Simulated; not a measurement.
The cell is La3InN4 as one 8-atom ordering (Pm) on the wurtzite lattice; cell and atoms were relaxed with r2SCAN. Around In lie 4 N at 2.17–2.31 Å; around La lie 4 N at 2.41–2.50 Å; around La lie 4 N at 2.36–2.51 Å; around La lie 4 N at 2.36–2.50 Å; around N lie 1 In at 2.17 Å and 3 La at 2.36 Å; around N lie 4 La at 2.39–2.43 Å; around N lie 2 In at 2.31 Å and 2 La at 2.50–2.51 Å; around N lie 1 In at 2.22 Å and 3 La at 2.41–2.50 Å.

Space group Pm (No. 6). a = 5.817 Å, b = 3.961 Å, c = 7.008 Å, α = 90.00°, β = 90.07°, γ = 90.00°

| atom | site | symmetry | x | y | z |
| --- | --- | --- | --- | --- | --- |
| In | 1a | m | 0.0130 | 0.0000 | 0.3402 |
| La | 1b | m | 0.0159 | 0.5000 | 0.8360 |
| La | 1b | m | 0.5274 | 0.5000 | 0.1732 |
| La | 1a | m | 0.5194 | 0.0000 | 0.6516 |
| N | 1a | m | 0.6402 | 0.0000 | 0.3305 |
| N | 1b | m | 0.5979 | 0.5000 | 0.8320 |
| N | 1b | m | 0.0965 | 0.5000 | 0.1861 |
| N | 1a | m | 0.0897 | 0.0000 | 0.6504 |

The questions ask for values computed with a PAW code on this geometry. Non-magnetic throughout. Whether this structure exists isn't addressed.

(1) Is there a gap with r2SCAN, and of what kind?

(2) What does PBE+SOC give for the gap (4×6×4 mesh)?

(3) What does HSE06 give for the gap (4×4×2 mesh)?

(4) What does PBE0 give for the gap (4×4×2 mesh)?

(5) How do the levels compare, in gap and in cost?

Results:

(1) r2SCAN gives an indirect gap of 0.92 eV, from D to Γ; the least direct gap is 1.22 eV at Γ.

(2) With PBE+SOC the valence top lies at D and the conduction bottom at Γ, 0.65 eV higher; the smallest vertical gap, at Γ, is 0.96 eV. Spin-orbit coupling itself accounts for -0.01 eV. The gap differs by -0.27 eV from r2SCAN's.

(3) With HSE06 the valence top lies at D and the conduction bottom at Γ, 1.60 eV higher; the smallest vertical gap, at Γ, is 1.88 eV. The gap differs by +0.68 eV from r2SCAN's.

(4) PBE0 gives an indirect gap of 2.28 eV, from D to Γ; the least direct gap is 2.56 eV at Γ. The gap differs by +1.36 eV from r2SCAN's.

(5) r2SCAN covers 28 % of the step from PBE to HSE06, while HSE06 needs about 8 times r2SCAN's cost (on a coarser mesh). Spin-orbit coupling moves the least or the direct gap by up to 0.01 eV, so it can be left out where a tenth of an eV counts. Among these functionals the gap stays indirect.

Only the levels marked +SOC include spin-orbit coupling.

The meshes of the hybrids are coarse, so their gaps aren't converged to the digits shown.

Run times: 7 timed runs behind this (inputs of 8 atoms) took 19 s to 2.8 min of wall time each (median 89 s), on 4 threads of Arm Neoverse V2. For example: r2SCAN single point, 19 s; PBE band structure, 20 s; r2SCAN relaxation, 84 s; PBE relaxation, 89 s; PBE0 single point, 2.7 min; HSE06 single point, 2.8 min. Launch command: `dft run input.yaml --threads 4 --pin off --max-ram 6451MiB --backend cpu --events-out ev --progress --plain --runs-dir out`. The times give a sense of scale, and aren't a controlled comparison. The hosts were shared, and the program was a development build.
